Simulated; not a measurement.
# NaSbTe2: a single-point run

Wanted: a converged single-point run for NaSbTe2, and a check of what comes out. The structure is shown as the input types it. The cell is built on a prototype (ordering on rocksalt) and needn't be the phase found in nature.

Computed with an electronic-structure code (density functional or hybrid calculation with the settings of its input, plane waves (as first typed), unless a step's input says otherwise).

4 further runs of the same task are left out: 3 for a known fault of the program, 1 that didn't finish.

### 1 The starting structure

Symmetry: P4/mmm, No. 123, tetragonal system. The conventional cell has a = 4.416 Å, b = 4.416 Å, c = 6.188 Å, α = 90.00°, β = 90.00°, γ = 90.00°. Na (site symmetry 4/mmm) has 6 Te at 3.09 to 3.12 Å as nearest neighbours. Te (site symmetry 4/mmm) is surrounded by 2 Na at 3.09 Å and 4 Sb at 3.12 Å. Around Sb (site symmetry 4/mmm) lie 6 Te at 3.09 to 3.12 Å. Around Te (site symmetry 4/mmm) lie 2 Sb at 3.09 Å and 4 Na at 3.12 Å.

Structure file:

```xyz
4
Lattice="4.4160 0.0000 0.0000 0.0000 4.4160 0.0000 0.0000 0.0000 6.1877" Properties=species:S:1:pos:R:3 pbc="T T T"
Na    0.0000    0.0000    0.0000
Te    0.0000    0.0000    3.0939
Sb    2.2080    2.2080    3.0939
Te    2.2080    2.2080    0.0000
```

### 2 The calculation

The input, input.yaml:

```yaml
crystal:
  lattice:
    - [4.4160375956, 0.0, 0.0]
    - [0.0, 4.4160375956, 0.0]
    - [0.0, 0.0, 6.1877449997]
  atoms:
    - { symbol: Na, position: [0.0, 0.0, 0.0] }
    - { symbol: Te, position: [0.0, 0.0, 0.5] }
    - { symbol: Sb, position: [0.5, 0.5, 0.5] }
    - { symbol: Te, position: [0.5, 0.5, 0.0] }
kpoints:
  mp_grid: { grid: [4, 4, 4] }
hamiltonian:
  xc: pbe
scf:
  occupations: { method: fermi_dirac, width: 0.02 }
  n_extra_bands: 5
  max_iter: 62
output:
  forces: true
  stress: true
  eigenvalues: true
basis:
  ecutrho_ratio: 2
```

Launch:

```bash
> dft run input.yaml --threads 4 --pin off --max-ram 3686MiB --backend cpu --events-out ev --progress --plain --runs-dir out
```

What happens when this is run?

The program finished normally, with warnings (cutoff below recommended). Its log warns: «basis.ecutrho_ratio = 2 (ecutrho = 840 eV) is below the records' recommended 1680 eV»

The suspect setting: basis.ecutrho_ratio is 2. The density grid can't hold the products of the orbitals.

The test: delete basis.ecutrho_ratio (the default then holds).

Timing: of two timed runs behind this (inputs of 4 atoms), the shorter took 2.8 s of wall time and the longer 3.5 s, on 4 threads (processor not recorded). Among them: PBE single point, 3.5 s. The program was a development build.
